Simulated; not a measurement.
## ²³Na NMR of the central transition in Na₂WO₄

Cell: a structure deposited in the COD whose atoms were relaxed with PBE, the cell held.

Space group Fd-3m:1 (No. 227); a = 9.1297 Å.

| site | Wyckoff | site symmetry | x | y | z |
| --- | --- | --- | --- | --- | --- |
| Na | 16c | .-3m | 0.6250 | 0.6250 | 0.1250 |
| W | 8b | -43m | 0.0000 | 0.0000 | 0.5000 |
| O | 32e | .3m | 0.8865 | 0.8865 | 0.3865 |

One atom of each set is listed; the run and its k-mesh use a cell of 14 atoms with edges of 6.46, 6.46, 6.46 Å.

The numbers come from a DFT calculation (r2SCAN, plane waves and PAW, scalar-relativistic, 500 eV cutoff, Γ-centred 4×4×4 k-points, Fermi–Dirac smearing 0.02 eV).

²³Na has I = 3/2 and Q = 104.0 mb (Pyykkö 2018); at 35.2 T its Larmor frequency is ν₀ = 396.7 MHz. Only the quadrupole interaction is simulated: positions count from each site's isotropic chemical shift, and J coupling is left out, as are shift anisotropy and dipolar coupling, which fast spinning averages.

(1) Simulate the second-order pattern (fast magic-angle spinning, Gaussian broadening 0.02 kHz) of site Na (6 O at 2.39 Å).

## Answers

(1) The calculation gives C_Q = 2.40 MHz and η = 0.00, so ν_Q = 1.20 MHz and the centre of gravity lies at -0.918 ppm (-0.364 kHz).

(offset (kHz), height): (-0.9495, 0), (-0.9272, 0), (-0.9049, 3), (-0.8826, 4), (-0.8603, 4), (-0.8380, 4), (-0.8157, 5), (-0.7934, 5), (-0.7711, 5), (-0.7488, 5), (-0.7265, 5), (-0.7042, 5), (-0.6819, 5), (-0.6596, 5), (-0.6373, 6), (-0.6150, 6), (-0.5927, 9), (-0.5704, 68), (-0.5480, 69), (-0.5257, 47), (-0.5034, 40), (-0.4811, 36), (-0.4588, 34), (-0.4365, 32), (-0.4142, 32), (-0.3919, 31), (-0.3696, 31), (-0.3473, 31), (-0.3250, 32), (-0.3027, 33), (-0.2804, 34), (-0.2581, 36), (-0.2358, 38), (-0.2135, 42), (-0.1912, 49), (-0.1689, 61), (-0.1466, 100), (-0.1243, 66), (-0.1020, 1), (-0.0797, 0)

An axis of threefold or higher order runs through Na, so V_zz lies along it and η is zero.

The largest force is 0.5 eV/Å, so the atoms aren't at the calculated equilibrium and relaxing them would move these values.

Timing: the run behind this (14 atoms in its input) took 19 s of wall time on one thread of Arm Neoverse V2. Launch command: `dft run input.yaml --threads 1 --pin off --max-ram 2560MiB --backend cpu --events-out ev --progress --plain --runs-dir out`. The host was shared with other jobs. The program was a development build.
